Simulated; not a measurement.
## HfOSe (Janus 2H monolayer) under strain

HfOSe as a Janus 2H monolayer, relaxed with r2SCAN in a plane-wave code. The sheet's in-plane cell has a = 3.359 Å, b = 3.359 Å (γ = 120.0°), and its outermost atoms lie 2.77 Å apart along the normal. Hf is surrounded by 3 O at 2.15 Å and 3 Se at 2.67 Å; O is surrounded by 3 Hf at 2.15 Å and 1 Se at 2.77 Å; Se is surrounded by 3 Hf at 2.67 Å and 1 O at 2.77 Å.

The axes x, y and z are those of this cell:
```xyz
3
Lattice="3.3591 0.0000 0.0000 -1.6796 2.9091 0.0000 0.0000 0.0000 30.5068" Properties=species:S:1:pos:R:3 pbc="T T F"
Hf    0.0000    1.9394    9.3023
O     1.6796    0.9697   10.2362
Se    1.6796    0.9697    7.4615
```
Periodic in the plane only; c spans the vacuum.

Unstrained: PBE gives an indirect gap of 0.577 eV, from Γ to Γ–M (0.90 of the way from Γ); the least direct gap is 1.345 eV at Γ–M (0.83 of the way from Γ). The r2SCAN gap is indirect, 0.847 eV (Γ to Γ–M (0.90 of the way from Γ)), below the direct gap of 1.671 eV at Γ–M (0.83 of the way from Γ). With HSE06 the valence top lies at Γ and the conduction bottom at M, 1.212 eV higher; the smallest vertical gap, at Γ–M (0.90 of the way from Γ), is 2.124 eV. Meshes: PBE 12×12×1, r2SCAN 12×12×1, HSE06 6×6×1. Strains are changes of length per length, and xy shears are angles. After each strain the atoms were relaxed again with r2SCAN within the symmetry that the strain leaves, so tilts or polar shifts that break it weren't tested; points keep the names that they have in the unstrained zone. The calculation is spin-unpolarised, and the structure need not be a phase that has been made.

Changes of the least gap in eV (an overlap counts as a negative gap):

| strain | area change (%) | space group | PBE | r2SCAN | HSE06 | energy rise, r2SCAN (meV/atom) |
| --- | --- | --- | --- | --- | --- | --- |
| xy shear, engineering strain (angle) -2.5 % | 0.0 | – | -0.132 | – | -0.145 | – |
| uniaxial -2.0 % along x | -2.0 | – | -0.238 | -0.253 | -0.263 | 5.8 |
| in-plane biaxial -2.0 % | -4.0 | – | -0.222 | -0.233 | -0.247 | 15.9 |
| in-plane biaxial +0.5 % | +1.0 | – | +0.052 | +0.055 | +0.058 | 0.9 |

Xy shear, engineering strain (angle) -2.5 %. HSE06: the gap goes from 1.212 to 1.067 eV (-0.145 eV). Stress change with PBE, compression positive: xx -0.02, yy +0.07, xy +1.00 N/m.

Uniaxial -2.0 % along x, other directions held. HSE06: the gap goes from 1.212 to 0.949 eV (-0.263 eV). Stress change with r2SCAN, compression positive: xx +2.88, yy +1.05 N/m.

In-plane biaxial -2.0 %. HSE06: the gap goes from 1.212 to 0.965 eV (-0.247 eV). Stress change with r2SCAN, compression positive: xx +4.05, yy +4.05 N/m. For HSE06, dE_g/d ln A = 6.1 eV over this step.

In-plane biaxial +0.5 %. HSE06: the gap goes from 1.212 to 1.270 eV (+0.058 eV). Stress change with r2SCAN, compression positive: xx -0.92, yy -0.92 N/m. For HSE06, dE_g/d ln A = 5.8 eV over this step.

Spin-orbit coupling is left out, which matters wherever the heavy atoms make up the band edges.

Where an edge lies off the special points, it is a point of the mesh or the k point where a search put PBE's edge or least direct gap, reused for the other functionals, whose own edges may lie a little apart.

The meshes of the hybrids are coarse, so their gaps aren't converged to the digits shown.

Wall times with 3 atoms in the input: PBE single point (5 runs), 7 to 24 s each on 2 threads; r2SCAN single point (4 runs), 16 to 36 s each on 2 threads; HSE06 single point (5 runs), 56 s to 1.8 min each on one NVIDIA H100 GPU, with 2 threads. They ran on 2 threads of AMD EPYC 7R13 (Zen 3), plus one NVIDIA H100 GPU for 5 of the runs. Each time covers all that its run computed. The hosts were shared, so the times are rough. The program was a development build.
